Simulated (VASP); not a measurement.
**HgS: single point with PBEsol**

The system is HgS.

```
Hg S
1.0
     3.43667    0.00000    0.00000
     0.00000    3.43667    0.00000
     0.00000    0.00000    3.43667
Hg S
1 1
Direct
  0.00000 0.00000 0.00000
  0.50000 0.50000 0.50000
```

The cell was built by a generator and needn't be a form met in nature.

```json
{"Program": "VASP 6.6.1", "Task": "single point", "Functional": "PBEsol", "Potentials or basis": "VASP PAW PBE potentials, release 64 (Hg, S)", "Cutoff": "520 eV", "k mesh": "6 × 6 × 6", "Occupations": "fermi-dirac, width 0.02 eV", "Spin": "no spin polarisation", "Dipole correction": "no", "Further INCAR settings": "ALGO = Normal; EDIFF = 1e-07; NBANDS = 16"}
```

```
Pressure               : -2.9 GPa
Band gap on the k mesh : none (metal or under the smearing width)
```

Levels at points of the mesh, in eV from the Fermi level:
| k point | band 5 | band 6 | band 7 | band 8 | band 9 | band 10 | band 11 | band 12 | band 13 | band 14 |
| --- | --- | --- | --- | --- | --- | --- | --- | --- | --- | --- |
| (0.00, 0.00, 0.00) | -5.71 | -5.71 | -2.13 | -1.15 | -1.15 | -1.15 | 7.57 | 7.57 | 11.84 | 11.84 |
| (0.50, 0.00, 0.00) | -6.24 | -5.66 | -4.78 | 0.31 | 0.31 | 3.33 | 3.45 | 7.42 | 7.53 | 7.53 |
| (0.50, 0.50, 0.00) | -5.58 | -5.36 | -4.16 | -4.16 | -1.69 | -0.03 | 7.72 | 7.72 | 9.25 | 12.08 |
| (0.50, 0.50, 0.50) | -5.35 | -5.35 | -1.06 | -1.06 | -1.06 | 1.01 | 2.16 | 2.16 | 2.16 | 17.55 |

Wall time 16 s on 1 thread of Intel(R) Xeon(R) Platinum 8259CL CPU @ 2.50GHz (Skylake/Cascade Lake) (shared host), peak memory 0.15 GiB.

Caveat: the PAW data sets were made with another functional, which shifts forces and pressure a little. The run has no spin-orbit coupling, so splittings on Hg are missing.
